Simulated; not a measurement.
fluorite-structured EuI₂

Level of theory: DFT, PBE+U (U_eff = 6 eV on Eu 4f), scalar-relativistic, collinear spin; plane waves to 420 eV with PAW datasets, 6×6×6 k-mesh, Gaussian smearing of 0.05 eV. The datasets are the program's generated set soft_2.

```
Eu I
1.0
     0.00000    4.00662    4.00662
     4.00662    0.00000    4.00662
     4.00662    4.00662    0.00000
Eu I
1 2
Direct
  0.00000 0.00000 0.00000
  0.25000 0.25000 0.25000
  0.75000 0.75000 0.75000
```

This is a trial structure; measured cells of the compound in the Crystallography Open Database are in space groups P21/c, Pnma.

Magnetic state: ferromagnetic, site spin moments Eu 6.97 μB.

The run above is the reference. The same cell was run again with other input settings; several of them aren't fit for production, so the rows show the settings' effect and aren't properties of the material.

| keys changed | outcome | ΔE (meV/atom) | P (GPa) | gap on the mesh (eV) | cell moment (μB) | largest force component (eV/Å) | SCF iterations | rough core-seconds | new warnings |
| --- | --- | --- | --- | --- | --- | --- | --- | --- | --- |
| none (reference) | converged | 0.0 | 0.0 | 2.57 | 7.00 | 0.000 | – | – | – |
| hamiltonian.dispersion: "d4"; kpoints.mp_grid.grid: [6, 6, 6] → [8, 8, 8] | converged | – | -1.1 | 2.57 | 7.00 | 0.000 | 11 | 50 | – |
| hamiltonian.dispersion: "d4" | converged | – | -1.1 | 2.57 | 7.00 | 0.000 | 11 | 26 | – |
| scf.lower_state_search: "off"; hamiltonian.dispersion: "d4" | converged | – | -1.1 | 2.57 | 7.00 | 0.000 | 13 | 15 | – |
| scf.lower_state_search: "standard"; accuracy: "low" | converged | 0.0 | 0.0 | 2.57 | 7.00 | 0.000 | 11 | 50 | – |
| scf.mixing.algorithm: "msr1"; scf.mixing.beta: 0.3; scf.mixing.ndim: 8; scf.occupations.width: 0.05 → null; scf.occupations.method: "gaussian" → "tetrahedron" | converged | 0.0 | 0.0 | 2.57 | 7.00 | 0.000 | 13 | 16 | band table not solved further; tetrahedron derivatives may miss energy slope |

These changes also left energy (to 0.1 meV/atom), pressure, gap, moment and forces as in the reference: scf.algorithm: "direct_min"; basis.xc_grid: 4.

ΔE is the energy with the smearing extrapolated to zero. It is left out where the change alters the Hamiltonian or the spin treatment. The varied runs start from atomic densities (corrected by the program's trained start where that serves), with the default search for lower states unless a row changes it, while the reference went on from a saved state, so a magnet may end in another state whatever the setting.

**Question.** What happens with these changes: hamiltonian.hubbard: {"sites": [{"species": "Eu", "l": "f", "u_eff": 6.0}]} → {"sites": [{"species": "Eu", "l": "f", "u_eff": 1.0}], "double_counting": "amf"}; accuracy: "high"?

**Answer.** outcome converged, P (GPa) -0.2, gap on the mesh (eV) 0.91, cell moment (μB) 7.00, largest force component (eV/Å) 0.000, SCF iterations 16, rough core-seconds 24.

The pair part of a dispersion correction pulls inward (a three-body part mostly pushes out), and in metals and ionic crystals with large ions it often overbinds.

Around-mean-field double counting counts from each spin's mean occupation, so it hardly shifts a half-filled, fully polarised shell: those rows don't show that a U is idle.

1 further run (cut off, refused for memory, with changed atoms or starts, or in doubt) is left out.

Of the reference: Spin–orbit coupling, which matters for such heavy elements, is left out. The run wasn't fully tested for a lower electronic state. Site moments are of spin, integrated over atomic spheres.

Hardware for the timed runs behind this: 2 threads of Arm Neoverse V1. The hosts were shared with other jobs. The program was a development build.
